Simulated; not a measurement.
## Two states of CrAgSe

```xyz
3
Lattice="3.5784 -0.0427 0.0030 -1.7958 1.1795 7.0987 1.8262 -3.1614 -0.0489" Properties=species:S:1:pos:R:3 pbc="T T T"
Cr    3.6514   -2.1052    1.2533
Ag   -0.0119    0.0911    5.7944
Se    3.5617   -1.9824    6.9904
```

The numbers come from plane-wave PAW DFT: r2SCAN, 500 eV, 6×3×6 (shifted by 0, 0.5, 0 steps) k points, fermi-dirac occupations (width 0.0164 eV). Nothing was relaxed.

State A: no moments (no spin polarisation). State B: Cr1 up (collinear spin).

Question: Compare the two self-consistent states.

Answer: State B is lower by 852.9 meV an atom at zero smearing; in free energy at this smearing B lies -852.3 meV an atom from A.

```tsv
state	free energy (meV/atom)	largest moment in a small sphere (μB)	net moment (μB/cell)	gap on mesh (eV)	pressure (GPa)	largest force (eV/Å)
A	852.3	0.00	0.00	metal	2.8	3.65
B	0.0	3.66	4.54	metal	13.1	3.10
```

Origin: a cell with a point defect, so it need not be a known compound. Caveats: the k mesh is coarse if the cell is a metal; atoms or cell far from equilibrium; odd electron count without spin polarisation, so a magnetic state may lie lower.

Cost: of two timed runs behind this (inputs of 3 atoms), the shorter took 48 s of wall time and the longer 75 s, on one thread (processor not recorded). The program was a development build.
